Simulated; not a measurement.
# Transmission past a defect: Ir wire along [100], 5 atoms a period, Au in place of one Ir

What does the defect do to the conductance?

Calculated with an electronic-structure code; DFT PBE, plane waves, PAW; relaxation of a wire's period, in the first sound run; inputs show where later runs differ.

### 1. The starting structure

The cell holds 5 atoms: 5 Ir. Cell: a = 10.670 Å, b = 10.670 Å, c = 3.870 Å, α = 90.0°, β = 90.0°, γ = 90.0°. Vacuum lies along a and b. The structure's axis is c.

### 2. Relaxation of atoms and period

Band widths follow the bond lengths, so the wire is relaxed first. The atoms and the third cell vector are free; the box across stays fixed as vacuum. Moments are seeded so that a magnetic state can form if it lies lower. A Fermi-Dirac smearing is set since the result may be a metal. The pressure printed is a third of the stress's trace over the whole box, vacuum included; only the stress along the axis is relaxed.

File input.yaml:

```yaml
crystal:
  lattice:
    - [10.67, 0.0, 0.0]
    - [0.0, 10.67, 0.0]
    - [0.0, 0.0, 3.87]
  atoms:
    - { symbol: Ir, position: [0.5, 0.5, 0.0], spin: 0.8 }
    - { symbol: Ir, position: [0.318650422, 0.5, 0.5], spin: 0.8 }
    - { symbol: Ir, position: [0.5, 0.318650422, 0.5], spin: 0.8 }
    - { symbol: Ir, position: [0.5, 0.681349578, 0.5], spin: 0.8 }
    - { symbol: Ir, position: [0.681349578, 0.5, 0.5], spin: 0.8 }
magnetization:
  spin_polarized: true
kpoints:
  mp_grid: { grid: [1, 1, 21] }
scf:
  occupations: { method: fermi_dirac, width: 0.05 }
hamiltonian:
  xc: pbe
relax:
  cell: { fix: [a, b, alpha, beta, gamma] }
  max_steps: 60
```

Command:

```sh
$ dft run input.yaml --threads 4 --pin off --max-ram 16384MiB --backend cpu --events-out ev --progress --plain --runs-dir out
```

Numbers of over 12 decimals in the logs are rounded to 6 here.

Output:

```text
Engine: dft, aarch64-unknown-linux-gnu
Pseudopotentials: kind: paw
Pseudopotential: Ir, paw, valence charge 17, recommended cutoff 420 eV (normal), Ir.paw
Functional definition: PBE
  parameter kappa = 0.804
  parameter beta = 0.066725
  exchange = pbe_x(kappa = kappa, mu = beta*pi^2/3)
  correlation = pbe_c(beta = beta)
Crystal: 5 atoms, lattice volume = 440.595 Å³
Basis set: ecut = 420 eV, 8569 PW (Γ), exchange–correlation on 144×144×54 points (8 copies of the dense FFT grid, shifted against one another)
Bands: 54, of which v1, the nominal top of the filled ones, is band 43 counted from 1 (42 counted from 0)
Symmetry: 16 space group operations
Space group: P4/mmm (ITA 123), of the structure as read, at distance tolerance 7.6e-5 Å
Magnetic group: BNS 123.339 (UNI 999), of the structure as read, at distance tolerance 7.6e-5 Å
k-points: 11 of 21
Non-local potential: Ir, projectors of the file, l = 0: 3, l = 1: 2, l = 2: 2, l = 3: 1
PAW form: soft (Blöchl's): semilocal exchange-correlation on the pseudo side does not see the compensation charge
PAW one-centre angular grid: Ir, 590 points (default); XC on 64 Gauss nodes
Initial density: superposition of atomic densities (neutral atoms: chi_scale 0, normalization atom)
Starting moments: Σ|m| = 4 μB on 5 of 5 sites
Initial wavefunctions: pseudopotential atomic-orbital guess
Functional: x = pbe(κ = 0.804, μ = 0.219515), c = pbe(β = 0.066725)
SCF iter   1: F=—  HF=-59660.832757 eV  |F-HF|=—  |Δ(HF+E_count)|=         —  Δρ=1.69e-2 (↑1.44e-2 ↓1.69e-2)  dr2=9.11e0  dr2_m=1.87e-1  M=4.040 μB ∫|m|=4.054 μB  β_m=0.30  ethr=3.10e-3  ⟨swp⟩=8.2  Hψ=4814  notcnv=0  defer=7
Mixer restart at iter 1: flushing history
preconditioner: auto → LDOS  [metal: Δε(μ)=0.007 eV  Ē_g=4.382 eV  σ=0.050 eV  W_gap=0.03  n_scr=62 (ndim 8)  ℏωp=11.9 eV  f_vac=0.633  D(μ)=18.85/eV (n_scr^D=158)]
spin=Collinear: LDOS preconditioning applied to the charge; magnetization (m = ρ↑ − ρ↓) channel mixes plain (no charge-response kernel on spin).
SCF iter   2: F=—  HF=-59660.652358 eV  |F-HF|=—  |Δ(HF+E_count)|=   1.80e-1  Δρ=1.03e-2 (↑9.52e-3 ↓1.03e-2)  dr2=2.03e0  dr2_m=1.42e-1  M=4.305 μB ∫|m|=4.333 μB  β_m=0.42  ethr=3.10e-3  ⟨swp⟩=2.2  Hψ=2111  notcnv=0  defer=33
SCF iter   3: F=—  HF=-59661.624588 eV  |F-HF|=—  |Δ(HF+E_count)|=   9.72e-1  Δρ=5.68e-3 (↑5.68e-3 ↓4.72e-3)  dr2=1.11e-1  dr2_m=7.26e-2  M=4.734 μB ∫|m|=4.803 μB  β_m=0.62  ethr=2.39e-3  ⟨swp⟩=2.2  Hψ=1846  notcnv=0  defer=33
SCF iter   4: F=—  HF=-59662.058399 eV  |F-HF|=—  |Δ(HF+E_count)|=         —  Δρ=5.25e-3 (↑4.51e-3 ↓5.25e-3)  dr2=3.25e-2  dr2_m=8.33e-2  M=5.464 μB ∫|m|=5.610 μB  β_m=0.62  ethr=1.31e-4  ⟨swp⟩=3.0  Hψ=2192  notcnv=0  defer=29
SCF iter   5: F=—  HF=-59662.071877 eV  |F-HF|=—  |Δ(HF+E_count)|=   1.35e-2  Δρ=2.25e-3 (↑1.85e-3 ↓2.25e-3)  dr2=5.33e-3  dr2_m=1.40e-2  M=5.516 μB ∫|m|=5.702 μB  β_m=0.81  ethr=3.82e-5  ⟨swp⟩=2.0  Hψ=1981  notcnv=0  defer=29
SCF iter   6: F=—  HF=-59662.081103 eV  |F-HF|=—  |Δ(HF+E_count)|=   9.23e-3  Δρ=4.30e-4 (↑3.09e-4 ↓4.30e-4)  dr2=2.09e-4  dr2_m=4.65e-4  M=5.570 μB ∫|m|=5.790 μB  β_m=0.87  ethr=6.28e-6  ⟨swp⟩=2.2  Hψ=2058  notcnv=0  defer=29
SCF iter   7: F=—  HF=-59662.081727 eV  |F-HF|=—  |Δ(HF+E_count)|=   6.25e-4  Δρ=9.07e-5 (↑9.07e-5 ↓8.24e-5)  dr2=2.26e-5  dr2_m=2.48e-5  M=5.585 μB ∫|m|=5.811 μB  β_m=0.93  ethr=2.46e-7  ⟨swp⟩=2.6  Hψ=2460  notcnv=0  defer=29
SCF iter   8: F=—  HF=-59662.081775 eV  |F-HF|=—  |Δ(HF+E_count)|=   4.73e-5  Δρ=3.57e-5 (↑1.94e-5 ↓3.57e-5)  dr2=4.77e-6  dr2_m=1.75e-6  M=5.588 μB ∫|m|=5.816 μB  β_m=0.96  ethr=2.66e-8  ⟨swp⟩=2.3  Hψ=2063  notcnv=0  defer=29
SCF iter   9: F=—  HF=-59662.081779 eV  |F-HF|=—  |Δ(HF+E_count)|=   4.81e-6  Δρ=9.17e-6 (↑8.90e-6 ↓9.17e-6)  dr2=8.34e-7  dr2_m=1.41e-7  M=5.588 μB ∫|m|=5.817 μB  β_m=0.89  ethr=5.61e-9  ⟨swp⟩=2.0  Hψ=2068  notcnv=0  defer=29
SCF iter  10: F=—  HF=-59662.081779 eV  |F-HF|=—  |Δ(HF+E_count)|=   9.62e-8  Δρ=3.88e-6 (↑3.33e-6 ↓3.88e-6)  dr2=5.43e-8  dr2_m=4.06e-8  M=5.588 μB ∫|m|=5.817 μB  β_m=0.94  ethr=9.81e-10  ⟨swp⟩=2.0  Hψ=2044  notcnv=0  defer=29
SCF iter  11: F=-59662.081779 eV  HF=-59662.081779 eV  |F-HF|=2.62e-8  |Δ(HF+E_count)|=   4.57e-8  Δρ=1.54e-6 (↑5.79e-7 ↓1.54e-6)  dr2=3.07e-8  dr2_m=1.96e-9  M=5.588 μB ∫|m|=5.817 μB  ethr=6.39e-11  ⟨swp⟩=2.8  Hψ=4359  notcnv=0
SCF 1 converged in 11 iterations: F = -59662.081779 eV  dr2 = 3.07e-8
  greatest PAW one-centre occupation: 1.002 electrons in one spin orbital (limit 2), on the Ir atom at site 4 (counted from 0), in its partial waves of l = 1
relax step   1: F+E_penalty+E_count = -59662.08177930 eV  Δ(F+E_penalty+E_count) = +0.000e0 eV  max|allowed force component| = 3.782e0 eV/Å  Δτ_max = 0.0000 Å  P = -5.225 GPa  Ω = 440.595 Å³  fix = [a, b, alpha, beta, gamma]  reactions: a -5.297, b -5.297 GPa  (11 SCF iters, dr2 threshold 1.00e-7 eV, accepted)
Crystal: 5 atoms, lattice volume = 434.801 Å³
Basis set: ecut = 420 eV, 8465 PW (Γ), exchange–correlation on 144×144×54 points (8 copies of the dense FFT grid, shifted against one another)
Initial density: handed on by an earlier stage of this run
Starting moments: Σ|m| = 4 μB on 5 of 5 sites; this step starts from the density that it was given
Initial wavefunctions: those handed on with the density
iter 1 solved again at ethr=1.03e-3 eV; its pass at ethr=3.10e-3 eV (dr2=8.76e-1 eV) is discarded
SCF iter   1: F=—  HF=-59663.769207 eV  |F-HF|=—  |Δ(HF+E_count)|=         —  Δρ=1.15e-2 (↑1.15e-2 ↓9.81e-3)  dr2=8.92e-1  dr2_m=2.99e-1  M=4.468 μB ∫|m|=4.713 μB  β_m=0.30  ethr=1.03e-3  ⟨swp⟩=1.3  Hψ=5755  notcnv=0
preconditioner: auto → LDOS  [metal: Δε(μ)=0.009 eV  Ē_g=5.137 eV  σ=0.050 eV  W_gap=0.05  n_scr=62 (ndim 8)  ℏωp=11.9 eV  f_vac=0.678  D(μ)=9.53/eV (n_scr^D=54)]
spin=Collinear: LDOS preconditioning applied to the charge; magnetization (m = ρ↑ − ρ↓) channel mixes plain (no charge-response kernel on spin).
SCF iter   2: F=—  HF=-59663.712688 eV  |F-HF|=—  |Δ(HF+E_count)|=   5.65e-2  Δρ=7.53e-3 (↑7.53e-3 ↓6.44e-3)  dr2=1.97e-1  dr2_m=1.41e-1  M=4.554 μB ∫|m|=4.789 μB  β_m=0.44  ethr=1.03e-3  ⟨swp⟩=2.2  Hψ=1946  notcnv=0
SCF iter   3: F=—  HF=-59663.775195 eV  |F-HF|=—  |Δ(HF+E_count)|=   6.25e-2  Δρ=2.98e-3 (↑2.98e-3 ↓2.69e-3)  dr2=2.92e-2  dr2_m=2.32e-2  M=4.575 μB ∫|m|=4.816 μB  β_m=0.57  ethr=2.32e-4  ⟨swp⟩=2.9  Hψ=2065  notcnv=0  defer=23
SCF iter   4: F=—  HF=-59663.803816 eV  |F-HF|=—  |Δ(HF+E_count)|=   2.86e-2  Δρ=4.76e-4 (↑4.57e-4 ↓4.76e-4)  dr2=2.18e-3  dr2_m=4.46e-4  M=4.561 μB ∫|m|=4.813 μB  β_m=0.69  ethr=3.43e-5  ⟨swp⟩=2.6  Hψ=2186  notcnv=0  defer=34
[...]
relax step   5: F+E_penalty+E_count = -59663.82566194 eV  Δ(F+E_penalty+E_count) = -1.396e-2 eV  max|allowed force component| = 2.560e-2 eV/Å  Δτ_max = 0.0152 Å  P = -0.039 GPa  Ω = 425.810 Å³  energy of the carried Pulay correction = +1.071e-3 eV  fix = [a, b, alpha, beta, gamma]  reactions: a +0.051, b +0.051 GPa  (11 SCF iters, accepted)
[...]
relax step   6: F+E_penalty+E_count = -59663.82228887 eV  Δ(F+E_penalty+E_count) = +3.373e-3 eV  max|allowed force component| = 1.443e-1 eV/Å  Δτ_max = 0.0259 Å  P = -0.057 GPa  Ω = 415.066 Å³  energy of the carried Pulay correction = +1.872e-3 eV  fix = [a, b, alpha, beta, gamma]  (8 SCF iters, dr2 threshold 1.21e-7 eV, rejected (line search))
[...]
relax step   7: F+E_penalty+E_count = -59663.82997114 eV  Δ(F+E_penalty+E_count) = -4.309e-3 eV  max|allowed force component| = 1.393e-2 eV/Å  Δτ_max = 0.0116 Å  P = +0.005 GPa  Ω = 420.438 Å³  energy of the carried Pulay correction = +1.469e-3 eV  fix = [a, b, alpha, beta, gamma]  reactions: a -0.002, b -0.002 GPa  (11 SCF iters, accepted)
[...]
relax step   8: F+E_penalty+E_count = -59663.83000087 eV  Δ(F+E_penalty+E_count) = -2.974e-5 eV  max|allowed force component| = 2.367e-3 eV/Å  Δτ_max = 0.0018 Å  P = +0.013 GPa  Ω = 421.116 Å³  energy of the carried Pulay correction = +1.418e-3 eV  fix = [a, b, alpha, beta, gamma]  reactions: a +0.020, b +0.020 GPa  (7 SCF iters, dr2 threshold 1.21e-8 eV, accepted)
Basis set: ecut = 420 eV, 8209 PW (Γ), exchange–correlation on 144×144×50 points (8 copies of the dense FFT grid, shifted against one another)
Initial wavefunctions: pseudopotential atomic-orbital guess (no wavefunctions were taken with the density)
iter 1 solved again at ethr=4.54e-6 eV; its pass at ethr=3.10e-3 eV (dr2=3.86e-3 eV) is discarded
SCF iter   1: F=—  HF=-59663.827954 eV  |F-HF|=—  |Δ(HF+E_count)|=         —  Δρ=4.35e-5 (↑4.35e-5 ↓4.06e-5)  dr2=8.23e-6  dr2_m=2.93e-7  M=5.245 μB ∫|m|=5.425 μB  β_m=0.65  ethr=4.54e-6  ⟨swp⟩=3.0  Hψ=7834  notcnv=0
eigensolver tolerance schedule: the retry pair's looser diagonalisation over-reported the residual by 468.51 of it (diagonalisation noise at 2.20 of the residual, at the tolerance the schedule requests for it); recorded, not acted on — ethr = c·dr2/N_el stays at c = 1.0e-1
preconditioner: auto → LDOS  [metal: Δε(μ)=0.012 eV  Ē_g=5.030 eV  σ=0.050 eV  W_gap=0.06  n_scr=20 (ndim 8)  ℏωp=12.1 eV  f_vac=0.664  D(μ)=6.40/eV (n_scr^D=20)]
spin=Collinear: LDOS preconditioning applied to the charge; magnetization (m = ρ↑ − ρ↓) channel mixes plain (no charge-response kernel on spin).
SCF iter   2: F=—  HF=-59663.827894 eV  |F-HF|=—  |Δ(HF+E_count)|=   6.04e-5  Δρ=1.41e-5 (↑1.41e-5 ↓1.28e-5)  dr2=4.96e-7  dr2_m=3.64e-8  M=5.245 μB ∫|m|=5.425 μB  β_m=0.58  ethr=9.68e-9  ⟨swp⟩=2.1  Hψ=2130  notcnv=0
SCF iter   3: F=—  HF=-59663.827895 eV  |F-HF|=—  |Δ(HF+E_count)|=   1.15e-6  Δρ=3.63e-6 (↑3.63e-6 ↓3.32e-6)  dr2=7.50e-8  dr2_m=6.00e-9  M=5.245 μB ∫|m|=5.426 μB  β_m=0.63  ethr=5.83e-10  ⟨swp⟩=2.0  Hψ=2154  notcnv=0
SCF iter   4: F=—  HF=-59663.827895 eV  |F-HF|=—  |Δ(HF+E_count)|=   1.09e-7  Δρ=1.33e-6 (↑1.33e-6 ↓1.11e-6)  dr2=1.60e-8  dr2_m=1.87e-9  M=5.245 μB ∫|m|=5.426 μB  β_m=0.61  ethr=8.82e-11  ⟨swp⟩=2.0  Hψ=1702  notcnv=0
SCF iter   5: F=—  HF=-59663.827895 eV  |F-HF|=—  |Δ(HF+E_count)|=   2.56e-8  Δρ=4.30e-7 (↑3.94e-7 ↓4.30e-7)  dr2=1.09e-9  dr2_m=3.36e-10  M=5.245 μB ∫|m|=5.426 μB  β_m=0.73  ethr=1.89e-11  ⟨swp⟩=2.1  Hψ=1781  notcnv=0
SCF iter   6: F=—  HF=-59663.827895 eV  |F-HF|=—  |Δ(HF+E_count)|=   3.42e-9  Δρ=9.34e-8 (↑9.34e-8 ↓9.12e-8)  dr2=2.97e-11  dr2_m=2.53e-11  M=5.245 μB ∫|m|=5.426 μB  β_m=0.82  ethr=1.29e-12  ⟨swp⟩=3.8  Hψ=2597  notcnv=0
SCF iter   7: F=-59663.827895 eV  HF=-59663.827895 eV  |F-HF|=2.18e-11  |Δ(HF+E_count)|=  2.91e-11  Δρ=4.52e-8 (↑3.83e-8 ↓4.52e-8)  dr2=1.66e-11  dr2_m=3.67e-12  M=5.245 μB ∫|m|=5.426 μB  ethr=1.00e-12  ⟨swp⟩=3.4  Hψ=4000  notcnv=0
SCF 9 converged in 7 iterations: F = -59663.827895 eV  dr2 = 1.66e-11
relax step   9: F+E_penalty+E_count = -59663.82789485 eV  Δ(F+E_penalty+E_count) = +2.106e-3 eV  max|allowed force component| = 2.567e-3 eV/Å  Δτ_max = 0.0000 Å  P = +0.020 GPa  Ω = 421.116 Å³  fix = [a, b, alpha, beta, gamma]  reactions: a +0.026, b +0.026 GPa  stress off target by 7.02e-3 GPa on what of the cell is left free  SCF on the basis re-selected at this cell (its energy is not comparable with the rows above)  (7 SCF iters)
basis re-selected at this cell: Δ(F+E_penalty+E_count) = +2.106e-3 eV, ΔP = +0.007 GPa vs the last step (what re-selecting the basis moved, of the pressure what is left beyond the Pulay correction that the steps carried, after the strain that the cell walked since its last selection, with what the two solves' SCF thresholds leave and, on support functions, any second-order correction that the steps lacked; it is no measure of the basis error at this ecutwfc). The dense FFT grid was sized anew with the basis: this SCF ran on 72×72×25 points, the steps before it on 72×72×27, so part of this shift can come from that change (see relax.cell in the input reference). [rest of the remark cut]
SCF converged after 7 iterations
Magnetization: 5.2451 μB (45.1225 up, 39.8775 down)
Absolute magnetization: 5.4270 μB (∫|ρ↑−ρ↓|, with the PAW one-centre terms)
Spin contamination: 0.0248 ħ² per cell (⟨S²⟩ above its minimum at these occupations)
Per-site moments (μB) at R_I (Å): [(0.115921, 1.057805), (0.906647, 1.036280), (0.906647, 1.036280), (0.906647, 1.036280), (0.906647, 1.036280)]
Free energy (F): -59663.827895 eV
Harris-Foulkes:  -59663.827895 eV  (|F-HF|=2.18e-11)
Internal energy: -59663.773103 eV  (E = F + TS)
E sigma→0 (E₀):  -59663.800499 eV
Entropy (-TS):   -0.054792 eV (-10.958 meV/atom)
Fermi energy:    0.681732 eV
--- Per-component energies (eV) ---
  E_band       = -2461.420658
  E_kinetic    = 3108.720325
  E_local      = -36314.953348  (includes V_loc(G=0)·N_el)
  E_nonlocal   = 377.372725
  E_hartree    = 16507.518462
  E_xc         = -1326.356832
  E_vxc        = -1481.374116  (∫ρ·V_xc dr)
  E_paw        = -46121.661546  (= ΣΔE_a)
  E_vpaw       = -1166.223501  (= ΣTr[D̂ρ^β])
  E_aug_tail   = 0.000335  (compensation charges beyond the density's cutoff)
  E_ewald      = 4105.586777
  E_smearing   = -0.054792  (= −TS)
  E_closure    = -0.000000  (closes the sum)
  Σ components = -59663.827895   (vs F -59663.827895, Δ=0.00e0)
--- Forces (eV/Å), atoms counted from 1 ---
  atom   1  Ir     0.00000000     0.00000000     0.00000000
  atom   2  Ir    -0.00256701     0.00000000     0.00000000
  atom   3  Ir     0.00000000    -0.00256701     0.00000000
  atom   4  Ir     0.00000000     0.00256701     0.00000000
  atom   5  Ir     0.00256701     0.00000000     0.00000000
  max |Σ_I F_I| component: 0.00e0 eV/Å
--- Stress (GPa, compression-positive) ---
        0.025847       0.000000       0.000000
        0.000000       0.025847       0.000000
        0.000000       0.000000       0.007016
  P = ⅓ Tr σ = 0.0196 GPa (0.196 kbar)
--- Relaxed structure (8 steps of the walk, 6 accepted, 1 SCFs on fresh bases) ---
  F+E_penalty+E_count = -59663.82789485 eV   max|allowed force component| = 2.567e-3 eV/Å   (the final SCF, on the basis selected at the relaxed cell)
  cell:  # Å, volume = 421.1158 Å³
    - [10.67, 0.0, 0.0]
    - [0.0, 10.67, 0.0]
    - [0.0, 0.0, 3.698901]
  atoms:
    - { symbol: Ir, position: [0.5, 0.5, 0.0] }
    - { symbol: Ir, position: [0.333516, 0.5, 0.5] }
    - { symbol: Ir, position: [0.5, 0.333516, 0.5] }
    - { symbol: Ir, position: [0.5, 0.666484, 0.5] }
    - { symbol: Ir, position: [0.666484, 0.5, 0.5] }
```

The job ended after 82 s (4 threads of Arm Neoverse V1, shared host; peak memory 1 GiB; 5.3 min of CPU time).

Relaxation path:

```
step  energy less that of the first step (eV)  largest force component (eV/Å)  pressure (GPa)  volume (Å³)
   1                                   0.0000                          3.7823           -5.22       440.60
   2                                  -1.7239                          0.1013            0.04       434.80
   3                                  -1.7299                          0.0229           -0.07       432.29
   4                                  -1.7127                          0.4866           -0.43       410.96
   5                                  -1.7439                          0.0256           -0.04       425.81
   6                                  -1.7405                          0.1443           -0.06       415.07
   7                                  -1.7482                          0.0139            0.01       420.44
   8                                  -1.7482                          0.0024            0.01       421.12
  9*                                  -1.7461                          0.0026            0.02       421.12
```

Relaxation steps marked * repeat the geometry before them on a plane-wave basis chosen anew for their cell, so energy and pressure can jump there. Relaxation steps 4, 6 were tried and not accepted.

The run keeps the 16 symmetry operations that it works with, so distortions that break them were not tested.

```csv
cell as run,before,after,change
c (Å),3.870,3.699,-4.4 %
```

The atoms that moved most (Å, along periodic axes as changes of fractional coordinates times the final cell, across vacuum about the mean position):

| atom | dx | dy | dz | length |
| --- | --- | --- | --- | --- |
| Ir4 | 0.000 | -0.159 | 0.000 | 0.159 |
| Ir5 | -0.159 | 0.000 | 0.000 | 0.159 |
| Ir3 | 0.000 | 0.159 | 0.000 | 0.159 |
| Ir2 | 0.159 | 0.000 | 0.000 | 0.159 |

The relaxed structure:

```xyz
5
Lattice="10.6700 0.0000 0.0000 0.0000 10.6700 0.0000 0.0000 0.0000 3.6989" Properties=species:S:1:pos:R:3
Ir    5.3350    5.3350    0.0000
Ir    3.5586    5.3350    1.8495
Ir    5.3350    3.5586    1.8495
Ir    5.3350    7.1114    1.8495
Ir    7.1114    5.3350    1.8495
```

Numbers from this step:

| Quantity | Value |
| --- | --- |
| energy at zero smearing | -59663.8005 eV |
| total moment | 5.245 μB |
| absolute moment | 5.427 μB |
| cell length along the wire | 3.699 Å |

Site moment by atom:

```
atom  site moment (μB)
 Ir1             0.116
 Ir2             0.907
 Ir3             0.907
 Ir4             0.907
 Ir5             0.907
```

The cell's length comes to 3.699 Å with an absolute moment of 5.43 μB a cell.

[end of part 1 of 5]

[Logs are printed without paths, hosts, clocks, repeated set-up lines and the standing remarks that a program may print on its own settings, such as how far it seeks lower states.]

[Hosts, paths, dates, database ids (printed as entryN), source tags and the programs' standing remarks are cut or masked in the printed files.]
